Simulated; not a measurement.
# LiF: the change of phonon heat capacity and phonon entropy with temperature

Results calculated with an electronic-structure code, not measured. Harmonic vibrational free energy, entropy and heat capacity at constant volume, per atom, from the force constants of a q mesh, imaginary modes left out; plane waves with PAW datasets, Gamma-centred k mesh.

Structure of every row (space group P3_121, No. 152):
```
CELL_PARAMETERS angstrom
4.89570 0.00000 0.00000
-2.44780 4.23980 0.00000
0.00000 0.00000 2.92750
ATOMIC_POSITIONS crystal
Li 0.62186 0.62186 0.00000
Li 0.37814 0.00000 0.33333
Li 0.00000 0.37814 0.66667
F 0.00000 0.63370 0.16667
F 0.36630 0.36630 0.50000
F 0.63370 0.00000 0.83333
```

Settings of every row: functional PBE; dispersion none; spin none; wave cutoff 420 eV; k mesh 6x6x8; occupations fixed; smearing width 0 eV; pressure 0 GPa; phonon method linear response; q mesh 2x2x4.

Limits: coarse q mesh; phonon interpolation lacks quadrupole term; the cell comes from a prototype or a list of computed structures and needn't be the stable phase.

| row | temperature (K) | phonon heat capacity (kB/atom) | phonon entropy (kB/atom) | phonon free energy (meV/atom) |
| --- | --- | --- | --- | --- |
| 1 | 200 | 1.932 | 1.452 | 50.9 |
| 2 | 300 | 2.414 | 2.339 | 34.5 |
| 3 | 400 | 2.641 | 3.069 | 11.1 |
| 4 | 500 | 2.76 | 3.672 | -18.1 |
| 5 | 600 | 2.829 | 4.182 | -52 |
| 6 | 700 | 2.873 | 4.622 | -89.9 |
| 7 | 800 | 2.902 | 5.007 | -131.5 |
| 8 | 900 | ? | ? | ? |
| 9 | 1000 | 2.936 | 5.659 | -223.6 |

Question: what phonon heat capacity and phonon entropy should row 8 give?

Worked fit of phonon heat capacity. At high temperature a harmonic heat capacity falls short of its limit by a term in 1/T², so take t = (100 K / T)². The shown rows have t = 0.25, 0.11111, 0.0625, 0.04, 0.02778, 0.02041, 0.01562, 0.01. Least squares give phonon heat capacity = 2.9931 − 6.0435 × t + 7.203 × t² kB/atom; a straight line predicts inner rows, each left out in turn, worse (root mean square 0.04 against 0.0046 kB/atom). The rows lie off it by 0.000, 0.003, -0.003, -0.003, -0.002, 0.000, 0.002, 0.003, a smooth pattern that one more power would take up: the form is only approximate. The constant, 2.9931 kB/atom, is to be held against the harmonic limit of 3 k_B an atom. The withheld row has t = 0.01235, so the fit gives 2.9931 − 6.0435 × (0.01235) + 7.203 × (0.01235)² = 2.920 kB/atom.

The calculation gave 2.922 kB/atom. The fit lies 0.002 kB/atom (0.2 % of the column's range) below it; its largest miss of a shown row is 0.003 kB/atom.

Worked fit of phonon entropy. Entropy rises as the heat capacity times the change of ln T, so take t = ln(T / 300 K). The shown rows have t = -0.4055, 0, 0.2877, 0.5108, 0.6931, 0.8473, 0.9808, 1.204. Least squares give phonon entropy = 2.3642 + 2.40283 × t + 0.28964 × t² kB/atom; a straight line predicts inner rows, each left out in turn, worse (root mean square 0.064 against 0.019 kB/atom). The rows lie off it by 0.015, -0.025, -0.010, 0.005, 0.013, 0.014, 0.007, -0.018 (root mean square 0.015 kB/atom), a smooth pattern that one more power would take up: the form is only approximate. The slope at t = 0, 2.4 kB/atom, estimates the heat capacity at 300 K. The withheld row has t = 1.0986, so the fit gives 2.3642 + 2.40283 × (1.0986) + 0.28964 × (1.0986)² = 5.354 kB/atom.

The calculation gave 5.35 kB/atom. The fit lies 0.004 kB/atom (0.095 % of the column's range) above it; its largest miss of a shown row is 0.025 kB/atom.

The other values of row 8: phonon free energy -176.1 meV/atom.

Time and hardware: the PBE phonon run behind this took 18 min (wall time) on one thread of Arm Neoverse V2, with a peak memory of 1 GiB. Command: `dft run input.yaml --threads 1 --pin off --max-ram 2560MiB --backend cpu --events-out ev --progress --plain --runs-dir out`. The host was shared, and the program was a development build.
